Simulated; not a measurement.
# Nb started on a Si site next to Nb started on a Si site in α-quartz SiO2, 72 atoms, charge 0

All numbers come from an electronic-structure code (PAW, plane waves, no spin–orbit coupling) at the single k point (¼, ¼, ¼) without its symmetry partners. The atoms were relaxed with PBEsol in a fixed cell; other functionals are single points on those atoms unless said otherwise. The valence top and gap of the host come from its small cell on a dense mesh, with the band extrema sought between the mesh points, lined up by the mean potential, PBEsol gap 5.72 eV, HSE06 gap 7.67 eV.

Cell: a = 9.902 Å, b = 9.902 Å, c = 10.886 Å, α = 90.00°, β = 90.00°, γ = 120.00°.

Nearest atoms after relaxation, from the placed atom (for vacancies from the middle of the vacant sites): O at 1.85 Å, O at 1.90 Å, O at 1.90 Å, O at 1.91 Å, O at 3.16 Å, Si at 3.19 Å, Si at 3.23 Å, Si at 3.29 Å.

Chemical potentials μ are those of reference phases of the elements at zero temperature by the same functional (the usual solids, diamond for C, grey Sn, and the molecules H2, N2, O2, F2, Cl2, Br2 and S8).

```tsv
functional	E(defect) − E(host) − Σ nμ + q·E_VBM (eV)	monopole (eV)	alignment (eV)	formation energy at E_F = VBM (eV)	moment (μB)	wall time, shared host
PBEsol	5.51	0.00	0.00	5.51	2.0	9.4 s on NVIDIA GB200 (relaxation)
HSE06	5.52	0.00	0.00	5.52	2.0	27 s on NVIDIA GB200
```

HSE06 one-electron levels near the gap (the ten most localised at most), from the host's valence top:

```csv
level (eV),spin,filling,atoms sharing it,element of the atom with most weight
0.17,down,1.00,26.4,spread
0.19,up,1.00,24.4,spread
0.21,down,1.00,17.6,O
5.01,up,1.00,4.2,Nb
5.13,up,1.00,4.2,Nb
6.94,up,0.00,4.2,Nb
7.06,up,0.00,4.4,Nb
7.33,down,0.00,4.0,Nb
7.44,down,0.00,4.1,Nb
7.94,up,0.00,4.8,Nb
```

All elements are taken at their own reference at once; growth conditions shift these energies, within the limits that competing phases set.

One k point and a cell of this size can leave errors of several tenths of an eV in such numbers.

The moment of 2.0 μB and the two filled spin-up levels at 5.01 and 5.13 eV, both mainly on Nb, point to two Nb(IV) centres with one unpaired 4d electron each. Replacing Si(IV), each Nb uses four of its five valence electrons in bonding to oxygen and keeps the fifth in a d orbital. On a roughly tetrahedral site this orbital would come from the lower, e-type pair, which the distorted surroundings can split; the empty spin-up levels at 6.94 and 7.06 eV are probably the partners. The filled levels lie in the upper part of the gap but well below the conduction band, which suggests localised, deep electrons rather than shallow donors. The Nb–O distances of 1.85 to 1.91 Å exceed normal Si–O bonds in quartz, as expected for the larger ion, so strain probably adds to the cost of substitution. The parallel-spin solution alone doesn't establish a ferromagnetic ground state, since the coupling's sign requires comparison with the antiparallel arrangement.
